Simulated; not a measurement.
**ZrSnO4 (tetragonal HfO2 sites, P2_1/m) by several functionals**

All numbers come from an electronic-structure code. Values at 0 K without nuclear motion; no magnetic order is allowed, and the phase may be a hypothetical one.

Structure: ZrSnO4 on the sites of tetragonal HfO2 (relaxed group P2_1/m) (it has left that coordination), at its r2SCAN minimum. It is monoclinic, P2_1/m (No. 11); conventional cell a = 5.448 Å, b = 3.480 Å, c = 7.538 Å, β = 101.4°, 11.67 Å³ an atom. Around Zr lie 7 O at 2.04–2.38 Å; around O lie 1 Sn at 2.09 Å and 3 Zr at 2.09–2.38 Å; around O lie 3 Zr at 2.04–2.17 Å; around Sn lie 7 O at 2.03–2.38 Å; around O lie 3 Sn at 2.03–2.38 Å and 1 Zr at 2.13 Å; around O lie 3 Sn at 2.04–2.23 Å.

```yaml
crystal:
  lattice:
    - [5.42065, 0.00000, -0.54520]
    - [0.00000, 3.48018, 0.00000]
    - [-0.74897, 0.00000, 7.50106]
  atoms:
    - { symbol: Zr, position: [0.26284, 0.25000, 0.08954] }
    - { symbol: Zr, position: [0.73716, 0.75000, 0.91046] }
    - { symbol: O, position: [0.43399, 0.25000, 0.86501] }
    - { symbol: O, position: [0.56601, 0.75000, 0.13499] }
    - { symbol: O, position: [0.07765, 0.75000, 0.11703] }
    - { symbol: O, position: [0.92235, 0.25000, 0.88297] }
    - { symbol: Sn, position: [0.26765, 0.25000, 0.59077] }
    - { symbol: Sn, position: [0.73235, 0.75000, 0.40923] }
    - { symbol: O, position: [0.42892, 0.25000, 0.36958] }
    - { symbol: O, position: [0.57108, 0.75000, 0.63042] }
    - { symbol: O, position: [0.08327, 0.75000, 0.61970] }
    - { symbol: O, position: [0.91673, 0.25000, 0.38030] }
```

On this one geometry the levels give:

| level | k mesh | gap (eV) | kind | edges | least direct gap (eV) |
| --- | --- | --- | --- | --- | --- |
| PBE+SOC | 6×8×4 | 2.81 | indirect | D–B (0.45) → Γ | 2.87 |
| r2SCAN | 6×8×4 | 3.37 | indirect | D–B (0.45) → Γ | 3.43 |
| HSE06 | 4×4×2 | 4.34 | indirect | D–B (0.45) → Γ | 4.39 |
| PBE0 | 4×4×2 | 5.08 | indirect | D–B (0.50) → Γ | 5.13 |

Wave cutoffs: 420 eV, 500 eV (r2SCAN).
Points off the special ones are mesh points or PBE's searched band edges, reused at the other levels. PBE's own run along the path (2.81 eV) came before the search for the edges and missed one, so it isn't listed.

The HSE06 gap is indirect, 4.34 eV (D–B (0.45 of the way from D) to Γ), below the direct gap of 4.39 eV at Γ.

All these functionals give a gap of the same kind, indirect.

r2SCAN (ground state on 4×6×4): The clamped-ion dielectric constant comes out as a tensor with principal values 4.40, 4.64, 4.85. Born charges, averaged over directions: Zr +5.06, O -2.52 to -2.09, Sn +4.40 e. The program notes that the ground state's band table doesn't vouch for all the bands that the response reads.

Only the levels marked +SOC include spin-orbit coupling.

The meshes of the hybrids are coarse, so their gaps aren't converged to the digits shown.

Run times: 8 timed runs behind this (inputs of 12 atoms) needed 8.5 s to 2.8 min of wall time each (median 48 s), on one NVIDIA H100 GPU, with 2 threads of AMD EPYC 7R13 (Zen 3). Of these: PBE band structure, 8.5 s; r2SCAN single point, 11 s; r2SCAN relaxation, 42 s; PBE0 single point, 55 s; HSE06 single point, 81 s; PBE relaxation, 2.8 min. This isn't a like-for-like benchmark. The hosts were shared, so the times are rough. The program was a development build.
